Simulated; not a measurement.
The calculation used DFT PBE, scalar-relativistic, plane waves, PAW. All cells share a 420 eV cutoff and Γ-centred k meshes spaced at most about 0.3 Å⁻¹ (about 0.25 or finer for metals, 2π included). No spin polarisation.

These are static total energies at zero pressure.

Compare these two cells of AlIn2As2P, each relaxed at this level.

A.

```
CELL_PARAMETERS angstrom
5.07253 0.00000 0.00000
0.00000 5.07253 0.00000
0.00000 0.00000 5.74068
ATOMIC_POSITIONS crystal
Al 0.00000 0.00000 0.50000
In 0.50000 0.50000 0.25915
In 0.50000 0.50000 0.74085
P 0.00000 0.00000 0.00000
As 0.00000 0.50000 0.00000
As 0.50000 0.00000 0.00000
```

B.

```
CELL_PARAMETERS angstrom
5.29274 0.00000 0.00000
0.00000 5.29274 0.00000
0.00000 0.00000 5.30120
ATOMIC_POSITIONS crystal
Al 0.00000 0.00000 0.00000
In 0.00000 0.50000 0.50000
In 0.50000 0.00000 0.50000
P 0.00000 0.00000 0.50000
As 0.50000 0.50000 0.77363
As 0.50000 0.50000 0.22637
```

**Question.** Which placement of the atoms is lower in energy, and by how much?

**Answer.** B is lower, by 58 meV/atom. The two share one framework of sites and differ in which element sits where. A has space group P4/mmm (No. 123), 24.6 Å³/atom and no gap on its mesh; B has space group P4/mmm (No. 123), 24.8 Å³/atom and no gap. Counting As or P atoms around Al and In (for each partner element, those within 1.25 times its shortest distance or 1.15 times the sum of covalent radii, where it is the nearest in units of that sum or under 1.3; the shortest distance is added where it is long for a bond), A has Al 2 from 2.9 Å, In 4 and B has Al 2, In 6. B holds As–As pairs (shortest 2.40 Å); in A the shortest As–As distance is 3.59 Å. Even the lower one lies +0.25 eV/atom against the reference forms of the elements (uncorrected), so neither is stable at this level. In A, around Al lie 2 P at 2.87 Å; In is surrounded by 1 In at 2.77 Å, 4 As at 2.94 Å and 1 In at 2.98 Å; P has 4 As at 2.54 Å and 2 Al at 2.87 Å; around As lie 2 P at 2.54 Å and 4 In at 2.94 Å. In B, Al is surrounded by 2 P at 2.65 Å; In is surrounded by 2 P at 2.65 Å and 4 As at 3.02 Å; P has 4 In at 2.65 Å and 2 Al at 2.65 Å; As is surrounded by 1 As at 2.40 Å, 1 As at 2.90 Å and 4 In at 3.02 Å. Both come from invented guesses. The lowest form computed isn't among them: it has space group P6/mmm (No. 191), 21.0 Å³/atom and lies 141 meV/atom below the best shown.
